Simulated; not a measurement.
# Na3Cl: from a trial structure to a relaxed crystal

All numbers below come from DFT PBE, scalar-relativistic, plane waves, PAW. Cutoff 420 eV, Γ-centred k mesh, Gaussian smearing, no spin polarisation in the final step.

The start puts Na3Cl on the anti-ReO3 structure type (Pm-3m, No. 221), with Cl in place of Re, Na in place of O, at a guessed volume.

```
Na Cl
1.0
     5.06237    0.00000    0.00000
     0.00000    5.06237    0.00000
     0.00000    0.00000    5.06237
Na Cl
3 1
Direct
  0.50000 0.00000 0.00000
  0.00000 0.50000 0.00000
  0.00000 0.00000 0.50000
  0.00000 0.00000 0.00000
```

Cell and atoms relax at zero pressure; the relaxation can't lower the symmetry of the start. After a coarse first stage the cell is made exact in the group found at 0.06 Å.

Formation energies are uncorrected and refer to the elements' standard structures at the same level (Cl₂ as a molecule).

Question: Describe the relaxed structure.

Answer: It keeps Pm-3m (No. 221). The result has the ReO3 structure. Conventional cell: a = 5.568 Å. Around Na lie 2 Cl at 2.78 Å; Cl is coordinated by 6 Na at 2.78 Å.

```
Na Cl
1.0
     5.56770    0.00000    0.00000
     0.00000    5.56770    0.00000
     0.00000    0.00000    5.56770
Na Cl
3 1
Direct
  0.50000 0.00000 0.00000
  0.00000 0.50000 0.00000
  0.00000 0.00000 0.50000
  0.00000 0.00000 0.00000
```

Question: What are its volume, energy, density and gap?

Answer: The volume per atom is 43.15 Å³ and the density is 1.00 g/cm³. The energy over the elements is -0.64 eV/atom and the gap on the 8×8×8 mesh is 0 eV (a metal).

The final run used a 8×8×8 mesh on its 4-atom cell and 0.10 eV smearing. For metals, differences of a few meV/atom aren't resolved. Symmetry constrained the relaxation, so the result can be a saddle point.

Cost: 3 runs of about 0.62 core-minutes in all, on Intel Xeon Platinum 8488C (Sapphire Rapids) (shared hosts).